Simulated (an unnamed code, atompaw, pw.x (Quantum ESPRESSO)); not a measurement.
## Mo (Z = 42): does the PAW (atompaw) potential hold in the solid?

| Quantity | Value |
| --- | --- |
| Element | Mo |
| Generator | atompaw 4.2.0.5 |
| Type | PAW |
| Functional | LDA (PW92) |
| Relativity | scalar-relativistic |
| Frozen core | [Kr] |
| Valence charge | 6 |
| Reference configuration | 4d5 5s1 5p0 |
| Partial waves | 5s (bound): rc 2.95 bohr; 5s channel at 1.8 Ry: rc 2.95 bohr; 5p (bound, empty): rc 2.95 bohr; 5p channel at 3.8 Ry: rc 2.95 bohr; 4d (bound): rc 2.80 bohr; 4d channel at 2.7 Ry: rc 2.80 bohr |
| Local potential | bessel scheme, radius 2.15 bohr |
| Core correction | smooth core density matched at 2.45 bohr |
| Augmentation charge | besselshape compensation charge, radius 2.40 bohr; PAW radius 2.95 bohr; waves and projectors: custom rrkj gramschmidtortho |

Crystal test: fcc Mo in pw.x 7.5, no spin, 14³ k-points, Fermi–Dirac smearing 0.01 Ry, cutoffs 40/400 Ry. The reference is all-electron LAPW (unnamed code) with the same functional, mesh and smearing; V0 and B0 come from Birch–Murnaghan fits to the pressures at five volumes. Errors are pseudo minus all-electron; Δ is the rms difference of the E(V) curves that follow from these fits, minima aligned, over ±6 % about the mean V0. Mesh and smearing are coarse, so the numbers serve the comparison and aren't converged zero-temperature values; the lattice is a test structure that the element need not adopt.

| V (Å³/atom) | P all-electron (GPa) | P pseudo (GPa) |
| --- | --- | --- |
| 14.493 | 15.36 | 24.92 |
| 14.875 | 7.32 | 16.23 |
| 15.256 | 0.23 | 8.54 |
| 15.637 | -6.02 | 1.73 |
| 16.019 | -11.54 | -4.31 |

All-electron: a0 = 3.938 Å (V0 = 15.27 Å³/atom), B0 = 265.2 GPa.

Pseudopotential: mean pressure error (GPa): +8.35; a0 (Å): 3.978; a0 error (%): +1.02; B0 error (%): -3.5; Δ (meV/atom): 26.9. The largest radius (2.95 bohr) exceeds half the bond length (2.63 bohr), so the spheres overlap, which is one possible source of error among others. This is a poor potential for the solid.

Task: At the middle volume, how do free energy and pressure move when the wave cutoff is lowered (ecutrho held at 400 Ry)?

Result:

```tsv
cutoff (Ry)	shift of F (meV/atom)	shift of P (GPa)
18	+15.0	-0.27
24	+2.7	-0.09
32	+1.0	-0.08
```

The run at the middle volume (104 k-points, 9 iterations) took about 8.7 s on one core of a shared host (Intel(R) Xeon(R) Platinum 8488C, 192 threads, 744 GiB, load 74).
